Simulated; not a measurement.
# Pressure against volume in LuAl₃N₄

The cell was found from a proposed guess, not taken from experiment.

Computed with DFT PBE, scalar-relativistic, plane waves, PAW. Plane waves to 420 eV, a 4×4×6 mesh through Γ for the 16-atom cell and 0.02 eV Gaussian smearing; no spin polarisation.

```xyz
16
Lattice="6.5830 0.0000 0.0000 0.0000 5.6739 0.0000 0.0000 0.0000 5.1436" Properties=species:S:1:pos:R:3 pbc="T T T"
Lu    0.0000    4.7527    5.0429
Lu    3.2915    0.9212    2.4711
Al    0.0000    1.0557    2.5509
Al    3.2915    4.6182    5.1227
Al    1.6467    3.7430    2.5486
Al    4.9363    3.7430    2.5486
Al    4.9382    1.9309    5.1204
Al    1.6448    1.9309    5.1204
N     0.0000    1.1911    4.4540
N     3.2915    4.4828    1.8822
N     1.7998    3.6916    4.4423
N     4.7832    3.6916    4.4423
N     0.0000    4.7953    2.1830
N     5.0912    1.9823    1.8705
N     1.4917    1.9823    1.8705
N     3.2915    0.8786    4.7548
```

The cell was set to several volumes, with shape and atoms relaxed at each where symmetry leaves them free. Pressure is positive in compression, and energies count from the lowest row.

```tsv
row	V (Å³/atom)	P (GPa)	ΔE (meV/atom)	gap on mesh (eV)
1	10.567	27.73	112.5	3.74
2	10.927	19.19	60.0	3.63
3	11.287	?	?	?
4	11.647	5.48	6.0	3.36
5	12.007	0.00	0.0	3.21
6	12.368	-4.71	5.4	3.06
7	12.728	-8.78	20.7	2.89
8	13.208	-13.34	54.1	2.66
```

Task: Find B = −V·ΔP/ΔV from rows 4 and 6 and from rows 1 and 2, and from the two its slope B′ and its value B0 at zero pressure.

Result: Rows 4 and 6 give −(11.647 + 12.368)/2 × (-4.71 − (5.48))/(12.368 − 11.647) = 169.7 GPa at a mean pressure of 0.39 GPa. Rows 1 and 2 give −(10.567 + 10.927)/2 × (19.19 − (27.73))/(10.927 − 10.567) = 254.9 GPa at a mean pressure of 23.46 GPa. So B′ = (254.9 − 169.7)/(23.46 − (0.39)) = 3.69 and B0 = 169.7 − 3.69 × (0.39) = 168.3 GPa. A third-order Birch–Murnaghan fit to all the energies gives B0 = 169.1 GPa and B′ = 3.9.

Task: Estimate the pressure and energy of row 3.

Result: From row 5, V0 = 12.007 × (1 + (0.00)/168.3) = 12.007 Å³/atom. Murnaghan's form P = (B0/B′)·[(V0/V)^B′ − 1] gives (168.3/3.69) × [(12.007/11.287)^3.69 − 1] = 11.69 GPa; the computed pressure is 11.83 GPa, so the estimate is off by -0.14 GPa. The work of compression from row 4, with the mean of the two pressures, gives ΔE = 6.0 + (11.69 + 5.48)/2 × (11.647 − 11.287)/160.2 × 1000 = 25.3 meV/atom (1 eV/Å³ = 160.2 GPa); the computed value is 25.3 meV/atom.

Task: Fit the gap against pressure through the other rows and estimate it at the computed pressure of row 3.

Result: Over the 7 rows the mean pressure is 3.6529 GPa and the mean gap is 3.221 eV. The sums of products of deviations are S_xx = 1351 and S_xy = 34.14, so the slope is 34.14/1351 = 0.02527 (r = 0.98, rms misfit 0.08 eV). At 11.83 GPa the line gives 3.221 + (0.02527) × (11.83 − 3.6529) = 3.43 eV. The computed value is 3.50 eV, so the line is off by -0.07 eV, no more than the largest miss among the fitted rows (0.13 eV).

Kohn–Sham gaps at this level usually fall short of measured ones. All volumes keep the k mesh of the relaxed cell. A later test with randomly moved atoms came back to the same energy, though modes that don't fit the test's cell weren't probed.

Wall times with 16 atoms in the input, where recorded: PBE cell relaxation (2 runs), 82 s to 10 min each; PBE fixed-volume relaxation (7 runs), 6.8 to 8.3 min each. They ran on one thread of Intel Xeon at 2.5 GHz (Skylake/Cascade Lake). Launch command: `dft run input.yaml --threads 1 --pin off --max-ram 2560MiB --backend cpu --events-out ev --progress --plain --runs-dir out`. The times give a sense of scale, and aren't a controlled comparison. The hosts were shared with other jobs. The program was a development build.
